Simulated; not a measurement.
# SmP: the cost of one run

Computed with an electronic-structure code (DFT PBE, scalar-relativistic, plane waves, PAW; 4f electrons in the core of a trivalent norm-conserving potential, unless a step names another level, unless a step's input says otherwise).

3 further runs of the same task are left out: 1 that didn't finish, 2 set aside as unsound or not needed. Runs told in other sessions of the task aren't counted.

### 1 The system as given

Symmetry: Fm-3m, No. 225, cubic system. Conventional cell: a = 5.796 Å, b = 5.796 Å, c = 5.796 Å, α = 90.00°, β = 90.00°, γ = 90.00°. Sm (site symmetry m-3m) is surrounded by 6 P at 2.90 Å. P (site symmetry m-3m) is surrounded by 6 Sm at 2.90 Å.

Coordinates:

```xyz
2
Lattice="0.0000 2.8982 2.8982 2.8982 0.0000 2.8982 2.8982 2.8982 0.0000" Properties=species:S:1:pos:R:3 pbc="T T T"
Sm    2.8982    2.8982    2.8982
P     0.0000    0.0000    0.0000
```

It came out lowest among 19 distinct ends of the trial cells. At a tolerance of 0.05 Å it has space group Fm-3m (No. 225).

### 2 A stricter relaxation, on the response runs' mesh and smearing

Contents of input.yaml:

```yaml
crystal:
  lattice:
    - [0.0, 2.8982140907, 2.8982140907]
    - [2.8982140907, 0.0, 2.8982140907]
    - [2.8982140907, 2.8982140907, 0.0]
  atoms:
    - { symbol: Sm, position: [0.5, 0.5, 0.5] }
    - { symbol: P, position: [0.0, 0.0, 0.0] }
basis:
  ecutwfc: 690
kpoints:
  mp_grid: { grid: [16, 16, 16] }
hamiltonian:
  xc: pbe
  pseudopotentials:
    kind: paw
    paw: { Sm: "pseudopotentials/pbe/nc/lanthanide_3plus/Sm.nc.paw" }
scf:
  occupations: { method: gaussian, width: 0.1 }
output:
  forces: true
  stress: true
  eigenvalues: true
relax:
  adjacent_minimum: "off"
  f_tol: 0.001
  max_steps: 60
  cell: { stress_tol: 0.01 }
```

Started as:

```bash
$ dft run input.yaml --threads 3 --pin off --max-ram 8448MiB --backend cpu --events-out ev --progress --plain --runs-dir out
```

Q: Estimate wall time and peak memory on 3 threads of Intel Xeon Platinum 8488C (Sapphire Rapids), shared host.

About 6.4 s, with a peak of 0.51 GiB.
